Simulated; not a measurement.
Level of theory: DFT PBE, scalar-relativistic, plane waves, PAW. All cells share a 420 eV cutoff and Γ-centred k meshes spaced at most about 0.3 Å⁻¹ (about 0.25 or finer for metals, 2π included). No spin polarisation.

These are static total energies at zero pressure.

Question: Order these relaxed structures of Ge₂Sb₂S by energy, lowest first, with the energy over the lowest of them.
A.

```
CELL_PARAMETERS angstrom
4.45544 0.00000 0.00000
-2.22772 3.85852 0.00000
0.00000 0.00000 14.95842
ATOMIC_POSITIONS crystal
Ge 0.66667 0.33333 0.90459
Ge 0.33333 0.66667 0.09541
Ge 0.33333 0.66667 0.40459
Ge 0.66667 0.33333 0.59541
Sb 0.00000 0.00000 0.00000
Sb 0.00000 0.00000 0.50000
Sb 0.66667 0.33333 0.25000
Sb 0.33333 0.66667 0.75000
S 0.00000 0.00000 0.75000
S 0.00000 0.00000 0.25000
```

B.

```
CELL_PARAMETERS angstrom
7.74217 0.00000 0.00000
0.00000 7.74217 0.00000
0.00000 0.00000 4.24245
ATOMIC_POSITIONS crystal
Ge 0.61341 0.11341 0.50000
Ge 0.38659 0.88659 0.50000
Ge 0.11341 0.38659 0.50000
Ge 0.88659 0.61341 0.50000
Sb 0.21901 0.71901 0.00000
Sb 0.78099 0.28099 0.00000
Sb 0.71901 0.78099 0.00000
Sb 0.28099 0.21901 0.00000
S 0.00000 0.00000 0.00000
S 0.50000 0.50000 0.00000
```

C.

```
CELL_PARAMETERS angstrom
-2.57321 2.57321 4.50669
2.57321 -2.57321 4.50669
2.57321 2.57321 -4.50669
ATOMIC_POSITIONS crystal
Ge 0.36379 0.36379 0.00000
Ge 0.63621 0.63621 0.00000
Sb 0.75000 0.25000 0.50000
Sb 0.25000 0.75000 0.50000
S 0.00000 0.00000 0.00000
```

D.

```
CELL_PARAMETERS angstrom
3.95059 0.00000 0.00000
-1.97530 3.42131 0.00000
0.00000 0.00000 8.76820
ATOMIC_POSITIONS crystal
Ge 0.33333 0.66667 0.17835
Ge 0.66667 0.33333 0.82165
Sb 0.33333 0.66667 0.61958
Sb 0.66667 0.33333 0.38042
S 0.00000 0.00000 0.00000
```

E.

```
CELL_PARAMETERS angstrom
3.20923 -5.88271 0.00000
3.20923 5.88271 0.00000
0.00000 0.00000 3.24210
ATOMIC_POSITIONS crystal
Ge 0.78731 0.78731 0.00000
Ge 0.21269 0.21269 0.00000
Sb 0.00000 0.50000 0.00000
Sb 0.50000 0.00000 0.00000
S 0.50000 0.50000 0.50000
```

Answer: D (0 meV/atom), E (18 meV/atom), B (123 meV/atom), C (150 meV/atom), A (210 meV/atom). Forms: D P-3m1; E Cmmm; B P4/mbm; C I4/mmm; A P6_3/mmc. B holds Ge–Ge pairs (shortest 2.48 Å); C holds Ge–Ge pairs (shortest 2.46 Å) (bonds between like non-metal atoms; other contacts aren't counted). All come from invented guesses. Even the lowest of the cells shown lies +0.14 eV/atom against the elements.

For metals, differences of a few meV/atom aren't resolved. No dispersion correction is applied, so the spacing and binding between layers, chains or molecules are poorly described (P6_3/mmc), and this can change margins and order among such cells. Spin–orbit coupling, which can matter for Sb, is left out. Cells relaxed within their symmetry can be saddle points. Some candidate types were left out of the draw beforehand, so a known form may be missing.
